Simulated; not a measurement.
**TaO2: one input, then a changed one**

The cell is built from the MoS2 1H type as a first guess.

First run: DFT, PBE, PAW with the program's default frozen-core files, scalar-relativistic.

Command: `dft run input.yaml --threads 1 --pin off --max-ram 3072MiB --backend cpu --events-out ev --progress --plain --runs-dir out` The run took 3.3 min on 1 thread of AMD EPYC 7R43 64-Core Processor (Zen 3), with other jobs on the host, peak memory 0.46 GiB.

```yaml
crystal:
  lattice:
    - [2.7035508126, 0.0, 0.0]
    - [-1.3517754063, 2.3413436841, 0.0]
    - [0.0, 0.0, 5.2719240846]
  atoms:
    - { symbol: Ta, position: [0.0, 0.0, 0.0] }
    - { symbol: O, position: [0.3333333333, 0.6666666667, 0.25] }
    - { symbol: O, position: [0.3333333333, 0.6666666667, 0.75] }
kpoints:
  mp_grid: { grid: [15, 15, 7] }
scf:
  occupations: { method: fermi_dirac, width: 0.03 }
hamiltonian:
  xc: pbe
  pseudopotentials: { kind: paw }
output:
  forces: true
  stress: true
relax:
  f_tol: 0.005
  max_steps: 80
  cell: {}
```

Result: converged; relaxed volume 15.710 Å³/atom; 191 SCF iterations in all.

Spin polarisation is left out, and whether a magnetic state lies lower isn't shown here.

Spin–orbit coupling is left out, though it moves levels of the heavy atoms by tenths of an eV or more.

The input is then changed:

```diff
@@ -12,4 +12,5 @@
 scf:
   occupations: { method: fermi_dirac, width: 0.03 }
+  n_extra_bands: 32
 hamiltonian:
   xc: pbe
@@ -22,3 +23,4 @@
   max_steps: 80
   cell: {}
+accuracy: medium
```

Task: What does the second run give?

Result: It converged; energy at zero smearing 0.0 meV/atom from the first run; relaxed volume 15.734 Å³/atom; 205 SCF iterations in all.

The results part of its log:

```
basis re-selected at this cell: Δ(F+E_penalty+E_count) = -3.129e-4 eV, ΔP = +0.003 GPa vs the last step (what re-selecting the basis moved, of the pressure what is left beyond the Pulay correction that the steps carried, after the strain that the cell walked since its last selection, with what the two solves' SCF thresholds leave and, on support functions, any second-order correction that the steps lacked; it is no measure of the basis error at this ecutwfc). This SCF's stress stands 2.01e-2 GPa from its target on what of the cell is left free (relax.cell.stress_tol is 5.00e-2 GPa) and its largest allowed force component is 3.13e-5 eV/Å (relax.f_tol is 5.00e-3 eV/Å): within both
SCF converged after 5 iterations
Free energy (F): -11069.079949 eV
Harris-Foulkes:  -11069.079949 eV  (|F-HF|=3.27e-11)
Internal energy: -11069.068551 eV  (E = F + TS)
E sigma→0 (E₀):  -11069.074250 eV
Entropy (-TS):   -0.011398 eV (-3.799 meV/atom)
Fermi energy:    7.319141 eV
--- Per-component energies (eV) ---
  E_band       = -291.994269
  E_kinetic    = 715.106824
  E_local      = -2769.621962  (includes V_loc(G=0)·N_el)
  E_nonlocal   = 110.062152
  E_hartree    = 1114.150797
  E_xc         = -365.536709
  E_vxc        = -391.648932  (∫ρ·V_xc dr)
  E_paw        = -8712.520301  (= ΣΔE_a)
  E_vpaw       = -184.199082  (= ΣTr[D̂ρ^β])
  E_aug_tail   = 0.005180  (compensation charges beyond the density's cutoff)
  E_ewald      = -1160.714534
  E_smearing   = -0.011398  (= −TS)
  E_closure    = 0.000000  (closes the sum)
  Σ components = -11069.079949   (vs F -11069.079949, Δ=0.00e0)
--- Forces (eV/Å), atoms counted from 1 ---
  atom   1  Ta    -0.00000000    -0.00000000    -0.00000000
  atom   2  O     -0.00000000    -0.00000000    -0.00003134
  atom   3  O     -0.00000000    -0.00000000     0.00003134
  max |Σ_I F_I| component: 3.70e-16 eV/Å
--- Stress (GPa, compression-positive) ---
       -0.001598      -0.000000      -0.000000
       -0.000000      -0.001598       0.000000
       -0.000000       0.000000       0.020132
  P = ⅓ Tr σ = 0.0056 GPa (0.056 kbar)
--- Relaxed structure (23 steps of the walk, 23 accepted, 9 SCFs on fresh bases) ---
  F+E_penalty+E_count = -11069.07994947 eV   max|allowed force component| = 3.134e-5 eV/Å   (the final SCF, on the basis selected at the relaxed cell)
  cell:  # Å, volume = 47.2027 Å³
    - [2.976403348630191, -2.997129941114369e-32, -7.008216378532288e-34]
    - [-1.4882016743150954, 2.577640911822816, 1.160888029768068e-17]
    - [3.153697370380148e-34, 2.613932164327538e-17, 6.1525141098448435]
  atoms:
    - { symbol: Ta, position: [4.5186127546939375e-36, -2.8783559898885975e-17, -8.911754681422573e-19] }
    - { symbol: O, position: [0.3333333333333333, 0.6666666666666666, 0.19192916991102832] }
    - { symbol: O, position: [0.3333333333333333, 0.6666666666666666, 0.8080708300889717] }
```
